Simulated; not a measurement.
**NbW under changes of volume**

One of the cells (13.563 Å³/atom); the others are scaled copies at fixed shape and fractional positions:

```xyz
2
Lattice="2.8007 0.0000 0.0000 -1.4003 2.4254 0.0000 0.0000 0.0000 3.9933" Properties=species:S:1:pos:R:3 pbc="T T T"
Nb    0.0000    1.6170    0.0000
W     1.4003    0.8085    1.9966
```

The cell was built by a generator and needn't be a form met in nature.

```yaml
Program: an electronic-structure code
Functional: PBE
Potentials_or_basis: all-electron LAPW, scalar-relativistic
Cutoff: 324 eV (chosen from the basis error)
Basis_error_allowed: 0.0005 eV/atom
k_mesh: 11 × 11 × 7
Occupations: fermi-dirac, width 0.05 eV
Spin: no spin polarisation
```

```csv
volume (Å³/atom),energy over the lowest point (meV/atom),pressure (GPa)
12.749,890.78,120.9
13.020,696.94,108.5
13.292,523.26,97.0
13.563,368.14,86.5
13.834,230.11,76.8
14.105,?,?
14.377,0.00,59.7
```

Q: What does the run at 14.105 Å³/atom give?

A: Energy over the lowest point 107.82 meV/atom; pressure 67.9 GPa.

Worked out: A Birch-Murnaghan fit of order 3 (a polynomial in V^(-2/3)) to the other rows has no minimum within the range. It gives 108.02 meV/atom at 14.105 Å³/atom, against the run's 107.82, and -dE/dV = 67.8 GPa, against 67.9.

Energies are extrapolated to zero smearing.

Cost: 7 timed runs behind this (PBE single point; inputs of 2 atoms) took 1.8 to 2.1 min of wall time each (median 2 min), on one thread of Intel Xeon at 2.5 GHz (Skylake/Cascade Lake). Launch command: `dft run input.yaml --threads 1 --pin off --max-ram 3072MiB --backend cpu --events-out ev --progress --plain --runs-dir out`. The hosts were shared, so the times are rough. The program was a development build.
